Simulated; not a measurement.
## Pb started in the widest void in rocksalt PbS, 65 atoms, charge +2

All numbers come from an electronic-structure code (PAW, plane waves, no spin–orbit coupling) at the single k point (¼, ¼, ¼) without its symmetry partners. The atoms were relaxed with PBEsol in a fixed cell; other functionals are single points on those atoms unless said otherwise. The valence top and gap of the host come from its small cell on a dense mesh, with the band extrema sought between the mesh points, lined up by the mean potential, PBEsol gap 0.19 eV, HSE06 gap 0.71 eV. The charge correction uses an assumed dielectric constant of 170.

Cell: a = 11.800 Å, b = 11.800 Å, c = 11.800 Å, α = 90.00°, β = 90.00°, γ = 90.00°.

Nearest atoms after relaxation, from the placed atom (for vacancies from the middle of the vacant sites): S at 2.77 Å, S at 2.77 Å, S at 2.78 Å, S at 2.80 Å, Pb at 3.06 Å, Pb at 3.06 Å, Pb at 3.06 Å, Pb at 3.07 Å.

Chemical potentials μ are those of reference phases of the elements at zero temperature by the same functional (the usual solids, diamond for C, grey Sn, and the molecules H2, N2, O2, F2, Cl2, Br2 and S8).

| functional | E(defect) − E(host) − Σ nμ + q·E_VBM (eV) | monopole (eV) | alignment (eV) | formation energy at E_F = VBM (eV) | moment (μB) | wall time, shared host |
| --- | --- | --- | --- | --- | --- | --- |
| PBEsol | 1.49 | 0.04 | 0.48 | 2.01 | 0 (no spin) | 5.5 s on NVIDIA GB200 (relaxation) |
| HSE06 | 1.59 | 0.04 | 0.48 | 2.11 | 0 (no spin) | 31 s on NVIDIA GB200 |

Task: How does the monopole term follow by hand for this cubic cell?

Result: q²·α·e²/(4πε₀)/(2εL) with the Madelung constant α = 2.837 and e²/4πε₀ = 14.40 eV·Å: 4 × 2.837 × 14.40 / (2 × 170 × 11.800) = 0.04 eV.

All elements are taken at their own reference at once; growth conditions shift these energies, within the limits that competing phases set.

One k point and a cell of this size can leave errors of several tenths of an eV in such numbers.
